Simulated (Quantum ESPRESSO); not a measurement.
# HfC (Pmm2) in Quantum ESPRESSO: further runs, part 2 of 2

Quantum ESPRESSO 7.5. The steps go on from the part before.

### Step 3. Phonons, PBE, target pressure 80 GPa, at which the enthalpy is minimised

pw.in reads:

```
&CONTROL
  calculation = 'scf'
  prefix = 'pwscf'
  outdir = './tmp'
  pseudo_dir = './pseudo'
  tprnfor = .true.
  tstress = .true.
  disk_io = 'low'
/
&SYSTEM
  ibrav = 0
  nat = 2
  ntyp = 2
  ecutwfc = 45
  ecutrho = 360
  nbnd = 14
  occupations = 'smearing'
  smearing = 'mv'
  degauss = 0.01469973
/
&ELECTRONS
  conv_thr = 4d-10
  electron_maxstep = 120
  mixing_beta = 0.5
/
ATOMIC_SPECIES
Hf   178.4900 hf_pbe_v1.uspp.F.UPF
C     12.0110 c_pbe_v1.2.uspp.F.UPF
CELL_PARAMETERS angstrom
   2.4394258800    0.0000000000    0.0000000000
   0.0000000000    4.6949966100    0.0000000000
   0.0000000000    0.0000000000    2.5622747300
ATOMIC_POSITIONS crystal
Hf     0.0000000000    0.0000000000    0.0000000000
C      0.0000000000    0.5000000000    0.7500000000
K_POINTS automatic
9 5 8 0 0 0
```

relax.in reads:

```
&CONTROL
  calculation = 'vc-relax'
  prefix = 'pwscf'
  outdir = './tmp'
  pseudo_dir = './pseudo'
  tprnfor = .true.
  tstress = .true.
  disk_io = 'low'
  nstep = 40
  forc_conv_thr = 0.0001
  etot_conv_thr = 1d-06
/
&SYSTEM
  ibrav = 0
  nat = 2
  ntyp = 2
  ecutwfc = 45
  ecutrho = 360
  nbnd = 14
  occupations = 'smearing'
  smearing = 'mv'
  degauss = 0.01469973
/
&ELECTRONS
  conv_thr = 4d-10
  electron_maxstep = 120
  mixing_beta = 0.5
/
&IONS
  ion_dynamics = 'bfgs'
/
&CELL
  cell_dynamics = 'bfgs'
  press = 800
  press_conv_thr = 0.2
/
ATOMIC_SPECIES
Hf   178.4900 hf_pbe_v1.uspp.F.UPF
C     12.0110 c_pbe_v1.2.uspp.F.UPF
CELL_PARAMETERS angstrom
   2.4394258800    0.0000000000    0.0000000000
   0.0000000000    4.6949966100    0.0000000000
   0.0000000000    0.0000000000    2.5622747300
ATOMIC_POSITIONS crystal
Hf     0.0000000000    0.0000000000    0.0000000000
C      0.0000000000    0.5000000000    0.7500000000
K_POINTS automatic
9 5 8 0 0 0
```

scf2.in reads:

```
&CONTROL
  calculation = 'scf'
  prefix = 'pwscf'
  outdir = './tmp'
  pseudo_dir = './pseudo'
  tprnfor = .true.
  tstress = .true.
  disk_io = 'low'
/
&SYSTEM
  ibrav = 0
  nat = 2
  ntyp = 2
  ecutwfc = 45
  ecutrho = 360
  nbnd = 14
  occupations = 'smearing'
  smearing = 'mv'
  degauss = 0.01469973
/
&ELECTRONS
  conv_thr = 1d-13
  electron_maxstep = 120
  mixing_beta = 0.5
  startingpot = 'file'
  startingwfc = 'file'
/
ATOMIC_SPECIES
Hf   178.4900 hf_pbe_v1.uspp.F.UPF
C     12.0110 c_pbe_v1.2.uspp.F.UPF
CELL_PARAMETERS angstrom
   2.5010508315    0.0000000000    0.0000000000
   0.0000000000    2.9852064421    0.0000000000
   0.0000000000    0.0000000000    2.9770830944
ATOMIC_POSITIONS crystal
Hf     0.0000000000    0.0000000000    0.1249951312
C      0.0000000000    0.5000000000    0.6250048688
K_POINTS automatic
9 5 8 0 0 0
```

ph.in reads:

```
phonons of HfC
&INPUTPH
  prefix = 'pwscf'
  outdir = './tmp'
  tr2_ph = 1d-16
  fildyn = 'dyn'
  niter_ph = 60
  alpha_mix(1) = 0.4
/
0.0000000000 0.0000000000 0.0000000000
```

dynmat.in reads:

```
&INPUT
  fildyn = 'dyn'
  asr = 'crystal'
  filout = 'dynmat.disp'
  fileig = 'dynmat.eig'
/
```

Potentials or basis: GBRV 1.5 PBE.

On the command line:

```console
OMP_NUM_THREADS=1 pw.x -in pw.in > pw.out
OMP_NUM_THREADS=1 pw.x -in relax.in > relax.out
OMP_NUM_THREADS=1 pw.x -in scf2.in > scf2.out
OMP_NUM_THREADS=1 ph.x -in ph.in > ph.out
OMP_NUM_THREADS=1 dynmat.x -in dynmat.in > dynmat.out
```

pw.out:

```text
This program is part of the open-source Quantum ESPRESSO suite
     for quantum simulation of materials; please cite
[... 9 lines left out ...]
     --------------------
     sticks:   dense  smooth     PW     G-vecs:    dense   smooth      PW
     Sum        1167     587    191                22883     8099    1485

     Using Slab Decomposition

     bravais-lattice index     =            0
     lattice parameter (alat)  =       4.6098  a.u.
     unit-cell volume          =     198.0365 (a.u.)^3
     number of atoms/cell      =            2
     number of atomic types    =            2
     number of electrons       =        16.00
     number of Kohn-Sham states=           14
     kinetic-energy cutoff     =      45.0000  Ry
     charge density cutoff     =     360.0000  Ry
     scf convergence threshold =      4.0E-10
     mixing beta               =       0.5000
     number of iterations used =            8  plain     mixing
     Exchange-correlation= SLA  PW   PBE  PBE
[... 237 lines left out ...]
          k = 0.0000 0.0000 0.0000 (  1009 PWs)   bands (ev):

   -48.6598 -17.4498 -16.1266 -15.6261   0.9149   8.3885  10.1702  10.4455
    15.8047  17.1149  17.8122  19.0079  20.3134  23.1491
[... 368 lines left out ...]
   -47.9874 -18.8229 -18.1846 -16.6193   6.5641   8.4137  10.4883  10.8853
    12.5896  14.0715  15.5528  19.9614  21.4975  23.6698

     the Fermi energy is    12.6735 ev

!    total energy              =    -170.08298903 Ry
     estimated scf accuracy    <          6.5E-11 Ry
     smearing contrib. (-TS)   =       0.00035995 Ry
     internal energy E=F+TS    =    -170.08334899 Ry

     The total energy is F=E-TS. E is the sum of the following terms:
     one-electron contribution =     -24.97367516 Ry
     hartree contribution      =      19.36819169 Ry
     xc contribution           =     -79.25234191 Ry
     ewald contribution        =     -85.22552360 Ry

     convergence has been achieved in  10 iterations

     negative rho (up, down):  1.123E-01 0.000E+00

     Forces acting on atoms (cartesian axes, Ry/au):

     atom    1 type  1   force =     0.00000000    0.00000000    0.00346602
     atom    2 type  2   force =     0.00000000    0.00000000   -0.00346602

     Total force =     0.004902     Total SCF correction =     0.000002

     Computing stress (Cartesian axis) and pressure

     negative rho (up, down):  1.123E-01 0.000E+00
          total   stress  (Ry/bohr**3)                   (kbar)     P=      108.37
   0.00357675   0.00000000   0.00000000          526.16        0.00        0.00
   0.00000000  -0.00331226   0.00000000            0.00     -487.25        0.00
   0.00000000   0.00000000   0.00194556            0.00        0.00      286.20

=------------------------------------------------------------------------------=
   JOB DONE.
=------------------------------------------------------------------------------=
```

scf2.out:

```text
This program is part of the open-source Quantum ESPRESSO suite
     for quantum simulation of materials; please cite
[... 9 lines left out ...]
     --------------------
     sticks:   dense  smooth     PW     G-vecs:    dense   smooth      PW
     Sum         767     381    119                17239     6121    1139
[... 597 lines left out ...]
   0.00544719   0.00000000   0.00000000          801.31        0.00        0.00
   0.00000000   0.00541991   0.00000000            0.00      797.30        0.00
   0.00000000   0.00000000   0.00547630            0.00        0.00      805.59

=------------------------------------------------------------------------------=
   JOB DONE.
=------------------------------------------------------------------------------=
```

It took 5.4 min on 1 thread of Arm Neoverse V2, shared host; peak memory 0.21 GiB.

What came out:

- Free energy: -2316.5073 eV
- Relaxed volume: 11.11 Å³/atom
- Relaxed cell: a = 2.501 Å, b = 2.985 Å, c = 2.977 Å, α = 90.00°, β = 90.00°, γ = 90.00°
- Space group after relaxing (to 0.05 Å): P4/mmm (No. 123)
- Pressure after relaxing: 80.1 GPa
- Band gap on the k mesh: none (metal or under the smearing width)
- Highest phonon frequency at Γ: 701 cm⁻¹
- Most unstable mode: 592i cm⁻¹

Step by step:
```
step  energy change (eV)  largest force (eV/Å)  pressure (GPa)  volume (Å³)
   1              0.0000                0.0891           10.84        29.35
   2              0.8701                2.9117           95.81        21.57
   3              0.1612                3.3391           89.51        22.03
   4             -0.4410                3.1687           85.35        22.28
   5             -1.3112                2.6706           80.46        22.55
   6             -2.2173                0.5684           81.06        22.76
   7             -2.8921                0.9645           59.88        23.87
   8             -2.9026                0.6382           62.86        23.71
   9             -2.8782                0.1308           66.13        23.47
  10             -2.6716                0.3294           74.41        22.93
  11             -2.5610                1.0544           75.60        22.63
  12             -2.4357                0.3217           78.82        22.30
  13             -2.4024                0.0037           80.04        22.23
  14             -2.4033                0.0005           80.00        22.23
```

Final structure:
```cif
data_structure
_symmetry_space_group_name_H-M 'P 1'
_symmetry_Int_Tables_number 1
_cell_length_a 2.5011
_cell_length_b 2.9852
_cell_length_c 2.9771
_cell_angle_alpha 90.000
_cell_angle_beta 90.000
_cell_angle_gamma 90.000
_cell_volume 22.23
loop_
_atom_site_label
_atom_site_type_symbol
_atom_site_fract_x
_atom_site_fract_y
_atom_site_fract_z
_atom_site_occupancy
Hf1 Hf 0.00000 0.00000 0.12500 1
C1 C 0.00000 0.50000 0.62500 1
```

Phonon frequencies in cm⁻¹ (negative: imaginary):
```
              q point          frequencies
(0.000, 0.000, 0.000)  -592 -8 4 9 685 701
```

Caveat: the mesh is thin for the phonons of a metal; some modes are imaginary; the volume moved by over 15 % at a fixed basis, so the end points are rough; the cell is more than 3 GPa from zero pressure, which shifts response properties; the cell relaxed to another space group than the one typed. Spin-orbit coupling is left out, which matters for the levels of Hf.
